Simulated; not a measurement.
# Structure optimisation: chlorine, Cl2 molecule

These are results of an electronic-structure code, DFT, revPBE, plane waves (420 eV) with PAW, scalar-relativistic, not measurements. The PAW files were generated under PBE, with cores re-solved for the functional.

k-point mesh 1×1×1, Fermi-Dirac smearing 0.01 eV, no spin polarisation. The box is fixed.

Starting structure:

```yaml
crystal:
  lattice:
    - [12.0, 0.0, 0.0]
    - [0.0, 12.3, 0.0]
    - [0.0, 0.0, 12.6]
  atoms:
    - { symbol: Cl, position: [0.5, 0.5, 0.4206349206] }
    - { symbol: Cl, position: [0.5, 0.5, 0.5793650794] }
hamiltonian:
  xc: revpbe
  pseudopotentials:
    kind: paw
    paw:
      Cl: "pseudopotentials/Cl.paw"
basis:
  ecutwfc: 420
  fft_grid_basis: typed
kpoints:
  mp_grid: { grid: [1, 1, 1], shift: [0, 0, 0] }
magnetization:
  spin_polarized: false
scf:
  occupations: { method: fermi_dirac, width: 0.01 }
relax:
  max_steps: 60
  f_tol: 0.01
```

Problem. What is the relaxed bond length?

Solution. 2.011 Å (start 2.000 Å).

A run of the revPBE relaxation behind this (2 atoms in its input) took 5.9 s (wall time) on 4 threads (processor not recorded). The program was a development build.
